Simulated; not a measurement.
Theory: DFT PBE, scalar-relativistic, plane waves, PAW. Cutoff 420 eV, Γ-centred meshes of about 0.25 Å⁻¹ or finer for metals and 0.3 Å⁻¹ for insulators (2π included), Gaussian smearing. No spin polarisation.

All energies are static (0 K, no zero-point motion).

Two forms of GaS5 were relaxed alike.

A. Space group P-3m1 (No. 164), trigonal, a = 7.860 Å, c = 5.388 Å. Ga has 3 S at 2.29 Å; S on a site of symmetry 2/m has 2 Ga at 2.29 Å; around S on a site of symmetry m lie 2 S at 2.10 Å and 1 S at 2.88 Å; S on a site of symmetry -3m has 6 S at 2.88 Å.

B. Space group I4/mmm (No. 139), tetragonal, a = 7.161 Å, c = 4.777 Å. Ga is surrounded by 6 S at 2.39–2.48 Å; around S on a site of symmetry m2m lie 2 S at 2.39 Å, 1 Ga at 2.48 Å and 1 S at 2.59 Å; S on a site of symmetry 4/mmm has 2 Ga at 2.39 Å and 4 S at 2.59 Å.

Problem. Which would you expect to be lower, and how large is the difference?

Solution. B is lower, by 7 meV/atom. A has space group P-3m1 (No. 164), 24.0 Å³/atom and no gap on its mesh; B has space group I4/mmm (No. 139), 20.4 Å³/atom and no gap. Counting S atoms around Ga (those within 1.25 times the shortest such distance or 1.15 times the sum of covalent radii), A has Ga 3 and B has Ga 6. A holds S–S units of three or more atoms (shortest 2.10 Å); B holds S–S chains (shortest 2.39 Å). Even the lower one lies +0.28 eV/atom against the reference forms of the elements (uncorrected), so neither is stable at this level. Both come from trial cells of a structure search, whose lowest cell (I-4, 19.9 Å³/atom) lies 70 meV/atom below the lower of the two.

The k mesh leaves some 4 meV/atom of noise in the energy of each metallic cell. Weakly bound directions are ill-defined at this level, which has no dispersion term (P-3m1), and this can change margins and order among such cells. In I4/mmm an odd number of electrons in the primitive cell allows no gap without spin; a larger cell or a magnetic state could open one. Cells relaxed within their symmetry can be saddle points. Some structure types and database cells were kept out of the candidates from the start, so a known form may be missing.

Cost: 3 of the runs behind this (PBE cell relaxation; inputs of 6 to 12 atoms) took 68 s to 3.3 min of wall time each, on one thread of Intel Xeon Platinum 8488C (Sapphire Rapids). Launch command: `dft run input.yaml --threads 1 --pin off --max-ram 2560MiB --backend cpu --events-out ev --progress --plain --runs-dir out`. The hosts were shared, and the program was a development build.
